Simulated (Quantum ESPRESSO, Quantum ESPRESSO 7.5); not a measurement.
# hBN, 2 layers, AA' stacking, stepped through the field along the normal

Aim: how the results for hBN, 2 layers, AA' stacking change with the field along the normal.

Program: Quantum ESPRESSO 7.5. Level of theory: plane-wave DFT, PBE, GBRV ultrasoft pseudopotentials (geometry by pw.x at PBE-D3(BJ), GBRV ultrasoft). Results are calculated unless marked as measured.

### 1. The structure

The cell holds 4 atoms: 2 N and 2 B. Cell: a = 2.512 Å, b = 2.512 Å, c = 20.200 Å, α = 90.0°, β = 90.0°, γ = 120.0°. It derives from BN. Vacuum lies along c.

Set-up: Cell and atoms are relaxed without a field with a D3(BJ) correction and then held. Sawtooth field with dipole correction, 17 Å of vacuum in the starting cell, Fermi-Dirac smearing of 0.002 Ry; bands along a path at each field.

Members -0.05, 0.1, -0.1, 0.2, -0.2, 0.3 and -0.3 took the same steps and show in the table alone.

### 2. Variable-cell relaxation of the reference

What the set-up leaves free in this member is relaxed.

Input file ref.relax.in:

```
&control
  prefix = 'ref.relax'
  outdir = './out'
  pseudo_dir = './pseudo'
  nstep = 80
  forc_conv_thr = 0.0004
  calculation = 'vc-relax'
  etot_conv_thr = 1e-06
/
&system
  ibrav = 0
  nat = 4
  ntyp = 2
  ecutwfc = 50
  ecutrho = 250
  vdw_corr = 'grimme-d3'
  dftd3_version = 4
  occupations = 'smearing'
  smearing = 'fd'
  degauss = 0.004
/
&electrons
  conv_thr = 1e-09
  mixing_beta = 0.4
  electron_maxstep = 120
  mixing_mode = 'plain'
/
&ions
/
&cell
  cell_dofree = '2Dxy'
  press_conv_thr = 0.3
/
ATOMIC_SPECIES
  N   14.0070  n_pbe_v1.2.uspp.F.UPF
  B   10.8100  b_pbe_v1.4.uspp.F.UPF
CELL_PARAMETERS angstrom
  2.51200000000000 0.00000000000000 0.00000000000000
  -1.25600000000000 2.17545581430651 0.00000000000000
  0.00000000000000 0.00000000000000 20.20000000000000
ATOMIC_POSITIONS crystal
  N   0.666666666700 0.333333333300 0.420792079208
  B   0.333333333300 0.666666666700 0.420792079208
  N   0.333333333300 0.666666666700 0.579207920792
  B   0.666666666700 0.333333333300 0.579207920792
K_POINTS automatic
  12 12 1 0 0 0
```

Run with:

```sh
OMP_NUM_THREADS=1 mpirun -n 2 pw.x -nk 2 -in ref.relax.in > ref.relax.out
```

What it wrote:

```text
Program PWSCF v.7.5 starts
[citation notice left out]

     Parallel version (MPI & OpenMP), running on       2 processor cores
     Number of MPI processes:                 2
     Threads/MPI process:                     1

     MPI processes distributed on     1 nodes
[...]
Current dimensions of program PWSCF are:
     Max number of different atomic species (ntypx) = 10
     Max number of k-points (npk) =  40000
     Max angular momentum in pseudopotentials (lmaxx) =  4
     Message from routine setup:
     using ibrav=0 with symmetry is DISCOURAGED, use correct ibrav instead

     K-points division:     npool     =       2
     Subspace diagonalization in iterative solution of the eigenvalue problem:
     a serial algorithm will be used

     G-vector sticks info
     --------------------
     sticks:   dense  smooth     PW     G-vecs:    dense   smooth      PW
     Sum         379     313     97                49567    35703    6217

     Using Slab Decomposition

     bravais-lattice index     =            0
     lattice parameter (alat)  =       4.7470  a.u.
     unit-cell volume          =     744.9341 (a.u.)^3
     number of atoms/cell      =            4
     number of atomic types    =            2
     number of electrons       =        16.00
     number of Kohn-Sham states=           12
     kinetic-energy cutoff     =      50.0000  Ry
     charge density cutoff     =     250.0000  Ry
     scf convergence threshold =      1.0E-09
     mixing beta               =       0.4000
     number of iterations used =            8  plain     mixing
     energy convergence thresh.=      1.0E-06
     force convergence thresh. =      4.0E-04
     press convergence thresh. =      3.0E-01
     Exchange-correlation=  SLA  PW   PBX  PBC
                           (   1   4   3   4   0   0   0)
     nstep                     =           80

     celldm(1)=   4.746992  celldm(2)=   0.000000  celldm(3)=   0.000000
     celldm(4)=   0.000000  celldm(5)=   0.000000  celldm(6)=   0.000000

     crystal axes: (cart. coord. in units of alat)
               a(1) = (   1.000000   0.000000   0.000000 )
               a(2) = (  -0.500000   0.866025   0.000000 )
               a(3) = (   0.000000   0.000000   8.041401 )

     reciprocal axes: (cart. coord. in units 2 pi/alat)
               b(1) = (  1.000000  0.577350 -0.000000 )
               b(2) = (  0.000000  1.154701  0.000000 )
               b(3) = (  0.000000 -0.000000  0.124356 )

     PseudoPot. # 1 for N  read from file:
     ./pseudo/n_pbe_v1.2.uspp.F.UPF
     Pseudo is Ultrasoft + core correction, Zval =  5.0
     Generated by new atomic code, or converted to UPF format
     Using radial grid of  729 points,  4 beta functions with:
                l(1) =   0
                l(2) =   0
                l(3) =   1
                l(4) =   1
     Q(r) pseudized with  8 coefficients,  rinner =    0.900   0.900   0.900

     PseudoPot. # 2 for B  read from file:
     ./pseudo/b_pbe_v1.4.uspp.F.UPF
     Pseudo is Ultrasoft + core correction, Zval =  3.0
     Generated by new atomic code, or converted to UPF format
     Using radial grid of  781 points,  4 beta functions with:
                l(1) =   0
                l(2) =   0
                l(3) =   1
                l(4) =   1
     Q(r) pseudized with  8 coefficients,  rinner =    1.100   1.100   1.100

     atomic species   valence    mass     pseudopotential
     N                 5.00    14.00700     N ( 1.00)
     B                 3.00    10.81000     B ( 1.00)

     12 Sym. Ops., with inversion, found

   Cartesian axes

     site n.     atom                  positions (alat units)
         1        N      tau(   1) = (   0.5000000   0.2886751   3.3837580  )
         2        B      tau(   2) = (  -0.0000000   0.5773503   3.3837580  )
         3        N      tau(   3) = (  -0.0000000   0.5773503   4.6576433  )
         4        B      tau(   4) = (   0.5000000   0.2886751   4.6576433  )

     --------------------------------------------
     DFT-D3 Dispersion Correction (3-body terms):
     --------------------------------------------
       Reference C6 values for interpolation:

         atom   Coordination number   C6
         B          0.000           214.36
         B          0.971           150.74
         B          1.944           106.23
         B          2.913            62.89
         B          4.586            56.06
         N          0.000            50.54
         N          0.994            44.25
         N          2.014            39.35
         N          2.990            31.16

       Values used:

         atom   Coordination number  R0_AB[au]  C6      C8
         N          3.135            2.478     31.22    688.69
         B          3.331            3.039     62.89   2506.11
         N          3.135            2.478     31.22    688.69
         B          3.331            3.039     62.89   2506.11

         Molecular C6 ( Ry / a.u.^6 ) =       724.32

     number of k points=    19  Fermi-Dirac smearing, width (Ry)=  0.0040
                       cart. coord. in units 2pi/alat
        k(    1) = (   0.0000000   0.0000000   0.0000000), wk =   0.0138889
        k(    2) = (   0.0000000   0.0962250   0.0000000), wk =   0.0833333
        k(    3) = (   0.0000000   0.1924501   0.0000000), wk =   0.0833333
        k(    4) = (   0.0000000   0.2886751   0.0000000), wk =   0.0833333
        k(    5) = (   0.0000000   0.3849002   0.0000000), wk =   0.0833333
        k(    6) = (   0.0000000   0.4811252   0.0000000), wk =   0.0833333
        k(    7) = (   0.0000000  -0.5773503   0.0000000), wk =   0.0416667
        k(    8) = (   0.0833333   0.1443376   0.0000000), wk =   0.0833333
        k(    9) = (   0.0833333   0.2405626   0.0000000), wk =   0.1666667
        k(   10) = (   0.0833333   0.3367877   0.0000000), wk =   0.1666667
[...]
k(   19) = (   0.3333333   0.5773503   0.0000000), wk =   0.0277778

     Dense  grid:    49567 G-vectors     FFT dimensions: (  24,  24, 200)

     Smooth grid:    35703 G-vectors     FFT dimensions: (  24,  24, 180)

     Estimated max dynamical RAM per process >      61.61 MB

     Estimated total dynamical RAM >     111.11 MB

     Initial potential from superposition of free atoms

     starting charge      15.9994, renormalised to      16.0000

     negative rho (up, down):  2.216E-04 0.000E+00
     Starting wfcs are   16 randomized atomic wfcs

     total cpu time spent up to now is        1.6 secs

     per-process dynamical memory:    51.0 Mb

     Self-consistent Calculation

[...]
CELL_PARAMETERS (angstrom)
   2.506438395  -0.000000000   0.000000000
  -1.253219197   2.170639323   0.000000000
   0.000000000   0.000000000  20.200000000

ATOMIC_POSITIONS (crystal)
N                0.6666666667        0.3333333333        0.4206471292
B                0.3333333333        0.6666666667        0.4207648547
N                0.3333333333        0.6666666667        0.5793528708
B                0.6666666667        0.3333333333        0.5792351453

[...]
NEW-OLD atomic charge density approx. for the potential
     New effective cutoffs (rho, wfc):  250.61   50.22

     negative rho (up, down):  3.094E-04 0.000E+00

     total cpu time spent up to now is       37.0 secs

     per-process dynamical memory:    62.6 Mb

     Self-consistent Calculation

     iteration #  1     ecut=    50.00 Ry     beta= 0.40
     Davidson diagonalization with overlap
     ethr =  1.00E-06,  avg # of iterations =  2.3

     Threshold (ethr) on eigenvalues was too large:
     Diagonalizing with lowered threshold

     Davidson diagonalization with overlap
     ethr =  5.29E-08,  avg # of iterations =  2.0

     negative rho (up, down):  3.092E-04 0.000E+00

     total cpu time spent up to now is       40.6 secs

     total energy              =     -53.47308589 Ry
     estimated scf accuracy    <       0.00000994 Ry

[...]
iteration #  7     ecut=    50.00 Ry     beta= 0.40
[...]
negative rho (up, down):  3.093E-04 0.000E+00

[...]
End of self-consistent calculation

[...]
the Fermi energy is    -0.4842 ev

!    total energy              =     -53.47308721 Ry
     estimated scf accuracy    <          2.3E-11 Ry
     smearing contrib. (-TS)   =      -0.00000000 Ry
     internal energy E=F+TS    =     -53.47308721 Ry

     The total energy is F=E-TS. E is the sum of the following terms:
     one-electron contribution =    -552.90269758 Ry
     hartree contribution      =     280.60819981 Ry
     xc contribution           =     -16.95588049 Ry
     ewald contribution        =     235.80870868 Ry
     DFT-D3 Dispersion         =      -0.03141764 Ry

     convergence has been achieved in   7 iterations

     negative rho (up, down):  3.093E-04 0.000E+00

     Forces acting on atoms (cartesian axes, Ry/au):

     atom    1 type  1   force =     0.00000000    0.00000000   -0.00104998
     atom    2 type  2   force =    -0.00000000    0.00000000   -0.00121056
     atom    3 type  1   force =    -0.00000000   -0.00000000    0.00104998
     atom    4 type  2   force =     0.00000000    0.00000000    0.00121056

     Total force =     0.002266     Total SCF correction =     0.000002

     Computing stress (Cartesian axis) and pressure

     negative rho (up, down):  3.093E-04 0.000E+00
          total   stress  (Ry/bohr**3)                   (kbar)     P=        0.95
   0.00000285  -0.00000000   0.00000000            0.42       -0.00        0.00
  -0.00000000   0.00000285   0.00000000           -0.00        0.42        0.00
   0.00000000   0.00000000   0.00001360            0.00        0.00        2.00

     Energy error            =      2.3E-05 Ry
     Gradient error          =      1.2E-03 Ry/Bohr
     Cell gradient error     =      4.2E-01 kbar

     number of scf cycles    =   3
     number of bfgs steps    =   2

     enthalpy           old  =     -53.4730641868 Ry
     enthalpy           new  =     -53.4730872106 Ry

     CASE: enthalpy          _new < enthalpy          _old

     new trust radius        =       0.0018009454 bohr
     new conv_thr            =            3.0E-11 Ry

     new unit-cell volume =    741.43716 a.u.^3 (   109.86965 Ang^3 )
     density =      0.75015 g/cm^3

CELL_PARAMETERS (angstrom)
   2.506096988  -0.000000000   0.000000000
  -1.253048494   2.170343656   0.000000000
   0.000000000   0.000000000  20.200000000

ATOMIC_POSITIONS (crystal)
N                0.6666666667        0.3333333333        0.4205999500
B                0.3333333333        0.6666666667        0.4207243367
N                0.3333333333        0.6666666667        0.5794000500
B                0.6666666667        0.3333333333        0.5792756633

[...]
NEW-OLD atomic charge density approx. for the potential
     New effective cutoffs (rho, wfc):  250.66   50.23

     negative rho (up, down):  3.091E-04 0.000E+00

     total cpu time spent up to now is       51.9 secs

     per-process dynamical memory:    62.6 Mb

[...]
!    total energy              =     -53.47309366 Ry
[...]
Total force =     0.002251     Total SCF correction =     0.000000
[...]
number of bfgs steps    =   3
[...]
WARNING: bfgs curvature condition failed, Theta= 0.906
     new trust radius        =       0.0019810399 bohr
[...]
!    total energy              =     -53.47310125 Ry
[...]
Total force =     0.002229     Total SCF correction =     0.000002
[...]
number of bfgs steps    =   4
[...]
new trust radius        =       0.0029715599 bohr
[...]
!    total energy              =     -53.47311299 Ry
[...]
Total force =     0.002191     Total SCF correction =     0.000005
[...]
number of bfgs steps    =   5
[...]
new trust radius        =       0.0044573398 bohr
[...]
!    total energy              =     -53.47313062 Ry
[...]
Total force =     0.002127     Total SCF correction =     0.000010
[...]
number of bfgs steps    =   6
[...]
new trust radius        =       0.0066860097 bohr
[...]
!    total energy              =     -53.47315639 Ry
[...]
Total force =     0.002026     Total SCF correction =     0.000008
[...]
number of bfgs steps    =   7
[...]
new trust radius        =       0.0100290146 bohr
[...]
!    total energy              =     -53.47319272 Ry
[...]
Total force =     0.001870     Total SCF correction =     0.000004
[...]
number of bfgs steps    =   8
[...]
new trust radius        =       0.0150435219 bohr
[...]
!    total energy              =     -53.47324147 Ry
[...]
Total force =     0.001635     Total SCF correction =     0.000006
[...]
number of bfgs steps    =   9
[...]
new trust radius        =       0.0225652829 bohr
[...]
!    total energy              =     -53.47330186 Ry
[...]
Total force =     0.001290     Total SCF correction =     0.000014
[...]
number of bfgs steps    =  10
[...]
new trust radius        =       0.0338479243 bohr
[...]
!    total energy              =     -53.47336496 Ry
[...]
Total force =     0.000802     Total SCF correction =     0.000009
[...]
number of bfgs steps    =  11
[...]
new trust radius        =       0.0494198824 bohr
[...]
Self-consistent Calculation

     iteration #  1     ecut=    50.00 Ry     beta= 0.40
     Davidson diagonalization with overlap
     ethr =  1.00E-06,  avg # of iterations =  6.1

     negative rho (up, down):  3.244E-04 0.000E+00

     total cpu time spent up to now is      191.0 secs

     total energy              =     -53.47305158 Ry
     estimated scf accuracy    <       0.00188505 Ry

[...]
iteration #  7     ecut=    50.00 Ry     beta= 0.40
[...]
[key lines of the parts left out:]
total energy              =     -53.47340428 Ry
the Fermi energy is    -0.4873 ev
convergence has been achieved in   9 iterations
```

Wall time 4.4 min (2 MPI ranks of Arm Neoverse N1, shared host); peak memory 0.21 GiB.

The steps of the relaxation:

```
step  energy less that of the first step (eV)  largest force (eV/Å)  volume (Å³)
   1                                   0.0000                0.0630       110.39
   2                                  -0.0010                0.0427       110.11
   3                                  -0.0013                0.0311       109.90
   4                                  -0.0014                0.0328       109.87
   5                                  -0.0015                0.0335       109.85
   6                                  -0.0017                0.0338       109.84
   7                                  -0.0019                0.0336       109.83
   8                                  -0.0023                0.0327       109.82
   9                                  -0.0028                0.0309       109.81
  10                                  -0.0034                0.0276       109.81
  11                                  -0.0043                0.0223       109.82
  12                                  -0.0051                0.0142       109.85
  13                                  -0.0057                0.0027       109.90
  14                                  -0.0057                0.0007       109.92
  15                                  -0.0057                0.0005       109.93
  16                                  -0.0054                0.0004       109.93
```

```
cell as run  before  after  change
      a (Å)   2.512  2.507  -0.2 %
      b (Å)   2.512  2.507  -0.2 %
```

The atoms that moved most (Å, along periodic axes as changes of fractional coordinates times the final cell, across vacuum about the mean position):

```
atom     dx     dy      dz  length
  N3  0.000  0.000   0.086   0.086
  N1  0.000  0.000  -0.086   0.086
  B2  0.000  0.000  -0.084   0.084
  B4  0.000  0.000   0.084   0.084
```

The relaxed structure:

```xyz
4
Lattice="2.5067 0.0000 0.0000 -1.2534 2.1709 0.0000 0.0000 0.0000 20.2000" Properties=species:S:1:pos:R:3
N     1.2534    0.7236    8.4144
B     0.0000    1.4473    8.4159
N     0.0000    1.4473   11.7856
B     1.2534    0.7236   11.7841
```

 The last row is no step: it is a fresh SCF in the final cell with a new plane-wave basis, +0 meV from the row before.

This step gave:

```
free energy  : -727.5425 eV
Fermi energy : -0.4963 eV
```

(Part 1 of 4 ends here.)

[Logs are printed without paths, hosts, clocks, repeated set-up lines and the standing remarks that a program may print on its own settings, such as how far it seeks lower states.]

[Hosts, paths, dates, database ids (printed as entryN), source tags and the programs' standing remarks are cut or masked in the printed files.]

[Maps of the electrostatic potential energy from the unnamed code leave out the sawtooth potential of an applied field or a dipole correction, so their vacuum need not be flat; planar profiles and work functions include it.]
